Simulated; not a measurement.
**Could Ga$_{2}$PN exist in this structure?**

Plane-wave DFT with scalar-relativistic PAW potentials. The crystal relaxes under PBE to R3m with a = 3.560 Å, c = 17.665 Å, 16.15 Å³/atom. No spin polarisation. The structure is a made-up candidate, not known to be the stable one.

```xyz
4
Lattice="1.7799 1.0276 5.8882 -1.7799 1.0276 5.8882 0.0000 -2.0552 5.8882" Properties=species:S:1:pos:R:3 pbc="T T T"
Ga    0.0000    0.0000    0.1856
Ga    0.0000    0.0000    8.6109
P     0.0000    0.0000   15.4788
N     0.0000    0.0000    6.6379
```

**Question.** Test it against the elements, against displacements at the zone centre and against strain.

**Answer.**
- Energy over the elements: -0.173 eV/atom (PBE, standard states in the same functional, gases uncorrected)
- Optical modes at Γ: all 9 real, 96 to 545 cm⁻¹ (PBE, no gap at this level, so no LO-TO term)
- Least eigenvalue of the elastic tensor: 36 GPa (PBE, smearing 0.15 eV on a cell relaxed with it; where the run has no gap this value hangs on mesh and smearing)

It passes all three tests. So it is a local minimum against everything tried and bound against the elements. Modes at other wave vectors, other structures and decomposition into other compounds weren't tested here.

Cost: 6 timed runs behind this took 4 s to 22 min of wall time each (median 24 s), on 1 to 2 threads of AMD EPYC 9B45 (Zen 5) or Arm Neoverse V1 (where recorded). For example: PBE cell relaxation, 20 s on 2 threads; PBE elastic-constant run, 22 min on 2 threads. Each time covers all that its run computed. Some hosts were shared with other jobs. The program was a development build.
